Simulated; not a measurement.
The calculation used an electronic-structure code, DFT PBE, scalar-relativistic, plane waves, PAW. All cells share a 420 eV cutoff and Γ-centred k meshes spaced at most about 0.3 Å⁻¹ (about 0.25 or finer for metals, 2π included). No spin polarisation.

Temperature and zero-point effects are left out.

Two relaxed structures of In3GaAs2:

A. Space group P-3m1 (No. 164), trigonal, a = 5.087 Å, c = 6.324 Å. In on a site of symmetry -3m has 2 Ga at 3.16 Å, 6 As at 3.32 Å and 6 In at 3.44 Å; around In on a site of symmetry 3m lie 4 As at 2.95–2.98 Å, 3 Ga at 3.24 Å, 1 As at 3.34 Å and 3 In at 3.44 Å; Ga is surrounded by 8 In at 3.16–3.24 Å and 6 As at 3.35 Å; As has 4 In at 2.95–2.98 Å, 4 In at 3.32–3.34 Å and 3 Ga at 3.35 Å.

B. Space group P4mm (No. 99), tetragonal, a = 4.413 Å, c = 8.936 Å. Around In on a site of symmetry 4mm lie 1 As at 2.86 Å, 4 As at 3.13 Å, 4 Ga at 4.06 Å and 4 In at 4.41 Å; In on a site of symmetry 2mm is surrounded by 2 Ga at 2.81 Å, 2 As at 2.81 Å and 4 In at 3.12 Å; around Ga lie 1 As at 2.39 Å and 4 In at 2.81 Å; around As on its first site lie 1 Ga at 2.39 Å and 4 In at 3.13 Å; As on its second site has 5 In at 2.81–2.86 Å.

Question: Which is lower in energy, and by how much?

Answer: A is lower, by 40 meV/atom. A has space group P-3m1 (No. 164), 23.6 Å³/atom and no gap on its mesh; B has space group P4mm (No. 99), 29.0 Å³/atom and no gap. Counting As atoms around Ga and In (those within 1.25 times the shortest such distance or 1.15 times the sum of covalent radii, 1.27 where that leaves under three; a plus sign parts nearer from farther groups; the shortest distance is added where it exceeds 1.18 times the sum of covalent radii; a slash parts the counts of unlike sites), A has In 4+1/6 from 3.3 Å, Ga 6 from 3.3 Å and B has In 2/1+4, Ga 1. The denser one is the lower, and pressure would at first widen the difference. Even the lower one lies +0.04 eV/atom against the reference forms of the elements (uncorrected), so neither is stable at this level. Both come from invented guesses.

Cells relaxed within their symmetry can be saddle points.
